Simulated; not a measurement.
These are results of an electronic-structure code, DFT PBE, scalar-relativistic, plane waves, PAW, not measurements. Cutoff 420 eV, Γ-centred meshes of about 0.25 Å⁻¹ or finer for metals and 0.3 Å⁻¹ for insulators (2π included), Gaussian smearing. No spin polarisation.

All energies are static (0 K, no zero-point motion).

Two relaxed structures of In3GaAs4:

A.

```
In Ga As
1.0
     4.29187    0.00000    0.00000
     0.00000    4.29187    0.00000
     0.00000    0.00000   12.19249
In Ga As
3 1 4
Direct
  0.50000 0.50000 0.24152
  0.50000 0.50000 0.75848
  0.00000 0.00000 0.50000
  0.00000 0.00000 0.00000
  0.50000 0.00000 0.11146
  0.00000 0.50000 0.88853
  0.00000 0.50000 0.37073
  0.50000 0.00000 0.62926
```

B.

```
In Ga As
1.0
     4.28797    0.00000    0.00000
    -2.14398    3.71349    0.00000
     0.00000    0.00000   14.13680
In Ga As
3 1 4
Direct
  0.00000 0.00000 0.74933
  0.33333 0.66667 0.00539
  0.33333 0.66667 0.49312
  0.00000 0.00000 0.24914
  0.00000 0.00000 0.07206
  0.00000 0.00000 0.56005
  0.33333 0.66667 0.30283
  0.33333 0.66667 0.81609
```

Task: Which is lower in energy, and by how much?

Result: A is lower, by 15 meV/atom. A has In and Ga ordered on zinc blende sites, space group P-4m2 (No. 115), 28.1 Å³/atom and no gap on its mesh; B has In and Ga ordered on wurtzite sites, space group P3m1 (No. 156), 28.1 Å³/atom and no gap. In A, In on a site of symmetry 2mm has 4 As at 2.66–2.67 Å; around Ga lie 4 As at 2.54 Å; As on its first site has 2 Ga at 2.54 Å and 2 In at 2.67 Å; 2 more sites not described. In B, around In on its first site lie 4 As at 2.65–2.68 Å; Ga has 4 As at 2.50–2.59 Å; around As on its first site lie 1 Ga at 2.50 Å and 3 In at 2.65 Å; 5 more sites not described. Both come from trial cells of a structure search.

The zero gap of P-4m2, P3m1 may come from the functional, which often closes small gaps. Cells relaxed within their symmetry can be saddle points.

Cost: of two of the runs behind this (PBE cell relaxation; inputs of 8 atoms), the shorter took 6.6 min of wall time and the longer 9 min, on one thread of Arm Neoverse V1. Launch command: `dft run input.yaml --threads 1 --pin off --max-ram 2560MiB --backend cpu --events-out ev --progress --plain --runs-dir out`. The hosts were shared, so the times are rough. The program was a development build.
